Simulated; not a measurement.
## TbRh: zone-centre modes

All numbers below come from DFT PBE, scalar-relativistic, plane waves, PAW, and for the lanthanide a 4f-in-core norm-conserving potential. Cutoff 690 eV, 16×16×16 k-points (Γ-centred), Fermi-Dirac smearing of 0.15 eV. No spin polarisation. Phonons by linear response, acoustic sum rule imposed.

Relaxed structure:
```yaml
crystal:
  lattice:
    - [3.44115, 0.00000, 0.00000]
    - [0.00000, 3.44115, 0.00000]
    - [0.00000, 0.00000, 3.44121]
  atoms:
    - { symbol: Tb, position: [0.50000, 0.50000, 0.50000] }
    - { symbol: Rh, position: [0.00000, 0.00000, 0.00000] }
```

The cell has the caesium chloride type, in a space group that the Crystallography Open Database lists for this formula; it was reached from a generator's guess. In a metal, frequencies depend on the k mesh and the smearing, soft modes most.

Task: Is this structure stable against zone-centre distortions?

Result: Yes, at Γ: no optical mode is imaginary. Strains and other wave vectors aren't tested by this run.

Task: List the optical modes at Γ (i marks imaginary ones).

Result:
```tsv
frequency (cm⁻¹)	degeneracy
118	3
```

The lanthanide is trivalent by construction, without f bands, f moments or other valences.

Run time: the PBE phonon run behind this needed 23 min (wall time) on one thread of Intel Xeon at 2.5 GHz (Skylake/Cascade Lake), with a peak memory of 2.3 GiB. The command was `dft run input.yaml --threads 1 --pin off --max-ram 2560MiB --backend cpu --events-out ev --progress --plain --runs-dir out`. The host was shared, so the time is rough. The program was a development build.
